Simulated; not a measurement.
Computed with DFT PBE, scalar-relativistic, plane waves, PAW. Settings: cutoff 420 eV, Γ-centred meshes spaced at most about 0.3 Å⁻¹, and about 0.25 Å⁻¹ or finer for metals (2π included), Gaussian smearing. No spin polarisation in the final relaxations.

Temperature and zero-point effects are left out. All come from trial cells, and lower structures may exist.

Question: Order these relaxed structures of Be₃Cd₂Te by energy, lowest first, with the energy over the lowest of them.
A.

```xyz
6
Lattice="2.1004 1.2126 7.4338 -2.1004 1.2126 7.4338 0.0000 -2.4253 7.4338" Properties=species:S:1:pos:R:3 pbc="T T T"
Be   -1.0502    0.6063    3.7169
Be    1.0502    0.6063    3.7169
Be    0.0000   -1.2126    3.7169
Cd    0.0000    0.0000   13.0233
Cd    0.0000    0.0000    9.2782
Te    0.0000    0.0000    0.0000
```

B.

```xyz
6
Lattice="5.4106 0.0000 0.0000 -2.7053 4.6858 0.0000 0.0000 0.0000 4.1609" Properties=species:S:1:pos:R:3 pbc="T T T"
Be    1.3527    2.3429    0.0000
Be    2.7053    0.0000    0.0000
Be   -1.3527    2.3429    0.0000
Cd    2.7053    1.5619    2.0804
Cd    0.0000    3.1238    2.0804
Te    0.0000    0.0000    2.0804
```

C.

```xyz
6
Lattice="3.4597 0.0000 0.0000 0.0000 3.4597 0.0000 0.0000 0.0000 10.1370" Properties=species:S:1:pos:R:3 pbc="T T T"
Be    0.0000    0.0000    0.0000
Be    1.7298    1.7298    5.0685
Be    1.7298    1.7298    0.0000
Cd    1.7298    1.7298    2.4590
Cd    1.7298    1.7298    7.6780
Te    0.0000    0.0000    5.0685
```

D.

```xyz
6
Lattice="-2.6378 2.6378 4.4589 2.6378 -2.6378 4.4589 2.6378 2.6378 -4.4589" Properties=species:S:1:pos:R:3 pbc="T T T"
Be    0.0000    0.0000    6.7979
Be    0.0000    0.0000    2.1199
Be    0.0000    0.0000    0.0000
Cd    0.0000    2.6378    2.2294
Cd    2.6378    0.0000    2.2294
Te    0.0000    0.0000    4.4589
```

Answer: A (0 meV/atom), C (324 meV/atom), D (359 meV/atom), B (381 meV/atom). Forms: A R-3m; C P4/mmm; D I4/mmm; B P6/mmm. Counting Be or Cd atoms around Te (for each partner element, those within 1.25 times its shortest distance or 1.15 times the sum of covalent radii, where it is the nearest in units of that sum or under 1.3; a plus sign parts groups by distance over the sum of covalent radii): A has Te 6; C has Te 4+8; D has Te 2+8; B has Te 6. Even the lowest lies +0.30 eV/atom against the elements.

These runs have no spin–orbit coupling, which can matter for Te. Cells relaxed within their symmetry can be saddle points. Some types were kept out of the candidates beforehand, so the set may lack a known form.

Cost: 4 of the runs behind this (PBE cell relaxation; inputs of 6 atoms) took 2.9 to 4.7 min of wall time each, on one thread of Intel Xeon at 2.5 GHz (Skylake/Cascade Lake). Launch command: `dft run input.yaml --threads 1 --pin off --max-ram 2560MiB --backend cpu --events-out ev --progress --plain --runs-dir out`. The hosts were shared, so the times are rough. The program was a development build.
